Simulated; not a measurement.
TaAs, a known structure type with other elements, at an estimated volume

```yaml
crystal:
  lattice:
    - [0.00000, 2.66651, 2.66651]
    - [2.66651, 0.00000, 2.66651]
    - [2.66651, 2.66651, 0.00000]
  atoms:
    - { symbol: As, position: [0.00000, 0.00000, 0.00000] }
    - { symbol: Ta, position: [0.50000, 0.50000, 0.50000] }
```

The numbers come from plane-wave PAW DFT: PBE, no spin polarisation, 420 eV, 11×11×11 Γ-centred k points, fermi-dirac occupations (width 0.1319 eV). Nothing was relaxed.

At the Fermi level: It is a metal, with about 1.7 states/eV a cell as the mean within 0.25 eV of the Fermi level, mostly Ta d (83 %).
Formation energy: 0.04 eV an atom against the elements' usual phases (free molecules for gases, crystals otherwise, with no correction for O₂ or N₂), too near zero to call. Relaxing would lower it.
Charges: Bader charges in e: Ta +1.27, As -1.27. In the mean Ta gives up most and As takes most.
Stress: The pressure is -5.0 GPa (compression positive), so with the atoms held at these fractions the cell would first shrink.

Origin: a known structure type with other elements, at an estimated volume, so it need not be a known compound. Caveats: many states at the Fermi level without spin polarisation, so a magnetic state may lie lower.

Run time, from a saved density: 14 s on 1 thread of Intel(R) Xeon(R) 6975P-C (Granite Rapids) (shared host), peak memory 0.44 GiB. The time holds forces, stress, Bader, DOS, bands, ELF.
